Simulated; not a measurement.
Input

```yaml
crystal:
  lattice:
    - [4.9567132665, 0.0, 0.0]
    - [0.0, 4.9567132665, 0.0]
    - [0.0, 0.0, 4.9567132665]
  atoms:
    - { symbol: P, position: [0.0, 0.0, 0.0] }
    - { symbol: P, position: [0.5, 0.5, 0.5] }
    - { symbol: P, position: [0.25, 0.0, 0.5] }
    - { symbol: P, position: [0.75, 0.0, 0.5] }
    - { symbol: P, position: [0.5, 0.25, 0.0] }
    - { symbol: P, position: [0.5, 0.75, 0.0] }
    - { symbol: P, position: [0.0, 0.5, 0.25] }
    - { symbol: P, position: [0.0, 0.5, 0.75] }
hamiltonian:
  xc: pbe
  pseudopotentials:
    kind: paw
    paw:
      P: "pseudopotentials/P.paw"
basis:
  ecutwfc: 420
  fft_grid_basis: typed
kpoints:
  mp_grid: { grid: [5, 5, 5], shift: [0, 0, 0] }
magnetization:
  spin_polarized: false
scf:
  occupations: { method: fermi_dirac, width: 0.1 }
relax:
  max_steps: 60
  f_tol: 0.01
  cell: {}
```

Output

```
Engine: dft, x86_64-unknown-linux-gnu
Pseudopotentials: kind: paw
Pseudopotential: P, paw, valence charge 5, recommended cutoff 420 eV (normal) 
Functional definition: PBE
  parameter kappa = 0.804
  parameter beta = 0.06672455060314922
  exchange = pbe_x(kappa = kappa, mu = beta*pi^2/3)
  correlation = pbe_c(beta = beta)
Crystal: 8 atoms, lattice volume = 121.782 Å³
Basis set: ecut = 420 eV, 2373 PW (Γ), exchange–correlation on 72×72×72 points (8 copies of the dense FFT grid, shifted against one another)
Bands: 28, of which v1, the nominal top of the filled ones, is band 20 counted from 1 (19 counted from 0)
Symmetry: 48 space group operations
Space group: Pm-3n (ITA 223), of the structure as read, at distance tolerance 5.0e-5 Å
k-points: 10 of 125
Non-local potential: P, projectors of the file, l = 0: 2, l = 1: 2, l = 2: 2
PAW form: soft (Blöchl's): semilocal exchange-correlation on the pseudo side does not see the compensation charge
PAW one-centre angular grid: P, 110 points (default); XC on 64 Gauss nodes
Initial density: superposition of atomic densities (neutral atoms: chi_scale 0, normalization atom), corrected by the library's trained network
Initial wavefunctions: pseudopotential atomic-orbital guess
Functional: x = pbe(κ = 0.804, μ = 0.2195149727645171), c = pbe(β = 0.06672455060314922)
SCF iter   1: F=—  HF=-6038.473309 eV  |F-HF|=—  |Δ(HF+E_count)|=         —  Δρ=2.33e-3  dr2=7.57e-3  ethr=1.77e-3  ⟨swp⟩=6.9  Hψ=1504  notcnv=0
SCF iter   2: F=—  HF=-6038.472794 eV  |F-HF|=—  |Δ(HF+E_count)|=   5.15e-4  Δρ=1.14e-3  dr2=1.15e-3  ethr=1.89e-5  ⟨swp⟩=2.1  Hψ=445  notcnv=0
SCF iter   3: F=—  HF=-6038.473146 eV  |F-HF|=—  |Δ(HF+E_count)|=   3.52e-4  Δρ=2.85e-4  dr2=4.58e-5  ethr=2.87e-6  ⟨swp⟩=2.6  Hψ=441  notcnv=0
SCF iter   4: F=—  HF=-6038.473172 eV  |F-HF|=—  |Δ(HF+E_count)|=   2.64e-5  Δρ=2.63e-5  dr2=6.42e-7  ethr=1.14e-7  ⟨swp⟩=2.1  Hψ=471  notcnv=0
iter 5 did not close the SCF: its close was put off for the readings that it lacked (scf_convergence_deferred on its scf_iter line)
SCF iter   5: F=-6038.473173 eV  HF=-6038.473173 eV  |F-HF|=5.98e-9  |Δ(HF+E_count)|=   1.80e-7  Δρ=5.15e-6  dr2=2.99e-8  ethr=1.61e-9  ⟨swp⟩=2.3  Hψ=500  notcnv=0
SCF iter   6: F=-6038.473173 eV  HF=-6038.473173 eV  |F-HF|=1.06e-10  |Δ(HF+E_count)|=  6.83e-10  Δρ=7.41e-7  dr2=5.24e-10  ethr=7.46e-11  ⟨swp⟩=2.0  Hψ=907  notcnv=0
SCF 1 converged in 6 iterations: F = -6038.473173 eV  dr2 = 5.24e-10
relax step   1: F+E_penalty+E_count = -6038.47317255 eV  Δ(F+E_penalty+E_count) = +0.000e0 eV  max|allowed force component| = 1.243e-17 eV/Å  Δτ_max = 0.0000 Å  P = -2.778 GPa  Ω = 121.782 Å³  (6 SCF iters, dr2 threshold 1.00e-7 eV, accepted)
...
SCF iter   1: F=—  HF=-6038.509884 eV  |F-HF|=—  |Δ(HF+E_count)|=         —  Δρ=2.10e-5  dr2=8.46e-8  ethr=2.41e-8  ⟨swp⟩=3.8  Hψ=2361  notcnv=0
SCF iter   2: F=—  HF=-6038.509881 eV  |F-HF|=—  |Δ(HF+E_count)|=   2.75e-6  Δρ=1.13e-5  dr2=2.72e-8  ethr=2.11e-10  ⟨swp⟩=2.3  Hψ=475  notcnv=0
SCF iter   3: F=—  HF=-6038.509881 eV  |F-HF|=—  |Δ(HF+E_count)|=   1.11e-7  Δρ=6.67e-7  dr2=3.26e-10  ethr=6.79e-11  ⟨swp⟩=2.0  Hψ=481  notcnv=0
SCF iter   4: F=-6038.509881 eV  HF=-6038.509881 eV  |F-HF|=2.27e-11  |Δ(HF+E_count)|=  3.55e-11  Δρ=1.94e-7  dr2=1.96e-11  ethr=1.00e-12  ⟨swp⟩=4.0  Hψ=925  notcnv=0
SCF 4 converged in 4 iterations: F = -6038.509881 eV  dr2 = 1.96e-11
relax step   4: F+E_penalty+E_count = -6038.50988106 eV  Δ(F+E_penalty+E_count) = +4.816e-4 eV  max|allowed force component| = 8.471e-17 eV/Å  Δτ_max = 0.0000 Å  P = +0.014 GPa  Ω = 117.657 Å³  stress off target by 1.43e-2 GPa  SCF on the basis re-selected at this cell (its energy is not comparable with the rows above)  (4 SCF iters)
basis re-selected at this cell: Δ(F+E_penalty+E_count) = +4.816e-4 eV, ΔP = -0.012 GPa vs the last step (what re-selecting the basis moved, of the pressure what is left beyond the Pulay correction that the steps carried, after the strain that the cell walked since its last selection, with what the two solves' SCF thresholds leave and, on support functions, any second-order correction that the steps lacked; it is no measure of the basis error at this ecutwfc). This SCF's stress stands 1.43e-2 GPa from its target on what of the cell is left free (relax.cell.stress_tol is 5.00e-2 GPa) and its largest allowed force component is 8.47e-17 eV/Å (relax.f_tol is 1.00e-2 eV/Å): within both
SCF converged after 4 iterations
Free energy (F): -6038.509881 eV
Harris-Foulkes:  -6038.509881 eV  (|F-HF|=2.27e-11)
Internal energy: -6038.378298 eV  (E = F + TS)
E sigma→0 (E₀):  -6038.444089 eV
Entropy (-TS):   -0.131583 eV (-16.448 meV/atom)
Fermi energy:    10.819160 eV
--- Per-component energies (eV) ---
  E_band       = 181.362498
  E_kinetic    = 554.091851
  E_local      = -151.222068  (includes V_loc(G=0)·N_el)
  E_nonlocal   = 268.365583
  E_hartree    = 26.516147
  E_xc         = -488.938099
  E_vxc        = -483.425405  (∫ρ·V_xc dr)
  E_paw        = -4553.522322  (= ΣΔE_a)
  E_vpaw       = -59.479764  (= ΣTr[D̂ρ^β])
  E_aug_tail   = 0.000029  (compensation charges beyond the density's cutoff)
  E_ewald      = -1693.669419
  E_smearing   = -0.131583  (= −TS)
  E_closure    = 0.000000  (closes the sum)
  Σ components = -6038.509881   (vs F -6038.509881, Δ=0.00e0)
--- Forces (eV/Å), atoms counted from 1 ---
  atom   1  P     -0.00000000    -0.00000000     0.00000000
  atom   2  P     -0.00000000    -0.00000000     0.00000000
  atom   3  P     -0.00000000    -0.00000000     0.00000000
  atom   4  P      0.00000000    -0.00000000    -0.00000000
  atom   5  P      0.00000000    -0.00000000     0.00000000
  atom   6  P     -0.00000000     0.00000000    -0.00000000
  atom   7  P     -0.00000000    -0.00000000    -0.00000000
  atom   8  P      0.00000000     0.00000000     0.00000000
  max |Σ_I F_I| component: 1.16e-17 eV/Å
--- Stress (GPa, compression-positive) ---
        0.014305      -0.000000       0.000000
       -0.000000       0.014305       0.000000
        0.000000       0.000000       0.014305
  P = ⅓ Tr σ = 0.0143 GPa (0.143 kbar)
--- Relaxed structure (3 steps of the walk, 3 accepted, 1 SCFs on fresh bases) ---
  F+E_penalty+E_count = -6038.50988106 eV   max|allowed force component| = 8.471e-17 eV/Å   (the final SCF, on the basis selected at the relaxed cell)
  cell:  # Å, volume = 117.6569 Å³
    - [4.900110221485561, 6.419766481290785e-34, -2.5679065925163143e-34]
    - [6.419766481290785e-34, 4.900110221485561, 6.419766481290786e-35]
    - [-1.2839532962581572e-34, 6.419766481290786e-35, 4.900110221485561]
  atoms:
    - { symbol: P, position: [9.483549460926383e-35, 4.3711852409924755e-35, 5.008649755303878e-36] }
    - { symbol: P, position: [0.5, 0.5, 0.5] }
    - { symbol: P, position: [0.25, 1.3356399347477008e-34, 0.5] }
    - { symbol: P, position: [0.75, 1.0766067352814802e-34, 0.5] }
    - { symbol: P, position: [0.5, 0.25, -8.752488966339093e-36] }
    - { symbol: P, position: [0.5, 0.75, 1.7150830980282976e-35] }
    - { symbol: P, position: [9.030747286078202e-36, 0.5, 0.25] }
    - { symbol: P, position: [9.030747286078206e-36, 0.5, 0.75] }
```

Time and hardware: the PBE relaxation behind this (8 atoms in its input) took 7.9 s (wall time) on 2 threads (processor not recorded). The program was a development build.
